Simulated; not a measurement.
Molecular dynamics on a 1×1×1 supercell (4 atoms) of MgZnO₂ (ordering on zincblende), relaxed with r2SCAN. Forces come from r2SCAN in a plane-wave code: constant energy and volume (NVE), velocities drawn at 450 K, steps of 1.5 fs. Classical nuclei, no spin polarisation; a few dozen steps show the first response, not equilibrium. The structure comes from a prototype and may be hypothetical.

```yaml
crystal:
  lattice:
    - [1.6137571176, 0.9317031063, 5.2363915757]
    - [-1.6137571176, 0.9317031063, 5.2363915757]
    - [0.0, -1.8634062125, 5.2363915757]
  atoms:
    - { symbol: Mg, position: [1.0012440451, 0.0012440451, 0.0012440451] }
    - { symbol: Zn, position: [0.4992153593, 0.4992153593, 0.4992153593] }
    - { symbol: O, position: [0.3738385717, 0.3738385717, 0.3738385717] }
    - { symbol: O, position: [0.8757020238, 0.8757020238, 0.8757020238] }
kpoints:
  mp_grid: { grid: [6, 6, 6] }
hamiltonian:
  xc: r2scan
scf:
  occupations: { method: fermi_dirac, width: 0.039 }
md:
  ensemble: nve
  temperature: 450
  timestep: 1.5
  n_steps: 30
  initial_velocities: maxwell_boltzmann
  seed: 518
```

Command: `dft run input.yaml --threads 4 --pin off --max-ram 3686MiB --backend cpu --events-out ev --progress --plain --runs-dir out`. Wall time 2.5 min on 4 threads of Arm Neoverse V1, on a shared host; peak host memory 0.65 GiB.

| step | t (fs) | T (K) | free energy F from step 0 (meV/atom) | kinetic energy (meV/atom) | largest force (eV/Å) |
| --- | --- | --- | --- | --- | --- |
| 0 | 0 | 450 | 0.0 | 43.6 | 0.00 |
| 1 | 1.5 | 442 | 0.8 | 42.8 | 0.23 |
| 2 | 3 | 418 | 3.1 | 40.5 | 0.46 |
| 3 | 4.5 | 380 | 6.9 | 36.8 | 0.68 |
| 4 | 6 | 330 | 11.7 | 32.0 | 0.89 |
| 5 | 7.5 | 273 | 17.2 | 26.5 | 1.09 |
| 6 | 9 | 213 | 23.1 | 20.7 | 1.27 |
| 7 | 10.5 | 155 | 28.7 | 15.1 | 1.42 |
| 8 | 12 | 104 | 33.7 | 10.1 | 1.53 |
| 9 | 13.5 | 64 | 37.6 | 6.2 | 1.61 |
| 10 | 15 | 39 | 40.1 | 3.7 | 1.65 |
| 11 | 16.5 | 29 | 41.0 | 2.9 | 1.65 |
| 12 | 18 | 37 | 40.2 | 3.6 | 1.61 |
| 13 | 19.5 | 60 | 38.0 | 5.8 | 1.53 |
| 14 | 21 | 96 | 34.4 | 9.3 | 1.41 |
| 15 | 22.5 | 142 | 30.0 | 13.8 | 1.27 |
| 16 | 24 | 193 | 25.0 | 18.7 | 1.11 |
| 17 | 25.5 | 245 | 19.9 | 23.8 | 0.97 |
| 18 | 27 | 294 | 15.1 | 28.5 | 0.82 |
| 19 | 28.5 | 337 | 11.0 | 32.7 | 0.67 |
| 20 | 30 | 370 | 7.8 | 35.9 | 0.51 |
| 21 | 31.5 | 392 | 5.6 | 38.0 | 0.45 |
| 22 | 33 | 402 | 4.7 | 38.9 | 0.41 |
| 23 | 34.5 | 398 | 5.1 | 38.6 | 0.45 |
| 24 | 36 | 382 | 6.7 | 37.0 | 0.58 |
| 25 | 37.5 | 354 | 9.4 | 34.3 | 0.73 |
| 26 | 39 | 317 | 13.0 | 30.7 | 0.88 |
| 27 | 40.5 | 272 | 17.3 | 26.4 | 1.03 |
| 28 | 42 | 224 | 22.0 | 21.7 | 1.18 |
| 29 | 43.5 | 175 | 26.8 | 17.0 | 1.31 |
| 30 | 45 | 130 | 31.1 | 12.6 | 1.42 |

The temperature starts at 450 K, is lowest at step 11 (29 K, 16.5 fs) and ends at 130 K. The atoms start on their lattice sites with kinetic energy alone, so much of it first passes into potential energy. The conserved energy stays within 0.20 meV an atom. 

Positions (Å) and forces (eV/Å) at step 30:
```
Mg   1.623   0.967   5.319    -0.453   0.745  -1.120
Zn  -0.002  -0.034   7.846     0.137   0.174  -0.143
O   -0.020   0.107   5.802     0.484  -0.932   0.906
O    0.015  -0.020  13.714    -0.168   0.013   0.358
```
